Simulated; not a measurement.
The calculation used DFT PBE, scalar-relativistic, plane waves, PAW, and for the lanthanide a 4f-in-core norm-conserving potential. All cells share a 660 eV cutoff and Γ-centred k meshes spaced about 0.3 Å⁻¹ or finer (0.25 for metals, 2π included). No spin polarisation.

Temperature and zero-point effects are left out.

Compare these two cells of PrTaF₂, each relaxed at this level.

1. Space group P4mm (No. 99), tetragonal, a = 3.448 Å, c = 5.753 Å. Pr is surrounded by 4 F at 2.63 Å and 4 Ta at 3.35 Å; Ta has 4 F at 2.27 Å and 4 Pr at 3.35 Å; F has 2 Ta at 2.27 Å, 4 F at 2.44 Å and 2 Pr at 2.63 Å.

2. Space group P4/mmm (No. 123), tetragonal, a = 3.165 Å, c = 6.712 Å. Pr is surrounded by 8 F at 2.53 Å, 4 Pr at 3.17 Å and 8 Ta at 4.03 Å; Ta has 2 F at 2.19 Å, 4 Ta at 3.17 Å, 8 F at 3.85 Å and 8 Pr at 4.03 Å; F is surrounded by 1 Ta at 2.19 Å, 1 F at 2.34 Å and 4 Pr at 2.53 Å.

Task: Which is lower in energy, and by how much?

Result: Cell 1 is lower, by 148 meV/atom. Cell 1 has space group P4mm (No. 99), 17.1 Å³/atom and no gap on its mesh; cell 2 has space group P4/mmm (No. 123), 16.8 Å³/atom and no gap. Counting F atoms around Pr and Ta (those within 1.25 times the shortest such distance or 1.15 times the sum of covalent radii, 1.27 where that leaves under three), cell 1 has Pr 4, Ta 4 and cell 2 has Pr 8, Ta 2. Both come from trial cells of a structure search, whose lowest cell (Pc, 17.9 Å³/atom) lies 51 meV/atom below the lower of the two.

These runs have no spin–orbit coupling, which can matter for Ta. Trial moments fell under 0.15 μB along the way in P4mm and P4/mmm; another start might hold them. Cell 1 has imaginary phonons (to 90i cm⁻¹), so it is a saddle point at this level. A kick in its own cell came back all the same. Other cells relaxed within their symmetry can be saddle points. Some structure types and database cells were kept out of the candidates from the start, so a known form may be missing.

The lanthanide is trivalent by construction, without f bands, f moments or other valences.

Wall times, where recorded: PBE single point (4 runs, 4 atoms), 19 to 68 s each on one thread; PBE cell relaxation (3 runs, 4 to 8 atoms), 2.1 to 3.8 min each on 1 to 4 threads; PBE phonon run, 6.7 min on 3 threads. They ran on Intel Xeon Platinum 8259CL (Skylake/Cascade Lake). Launch command of the longest: `dft run input.yaml --threads 3 --pin off --max-ram 8448MiB --backend cpu --events-out ev --progress --plain --runs-dir out`. Each time covers all that its run computed. The hosts were shared, so the times are rough. The program was a development build.
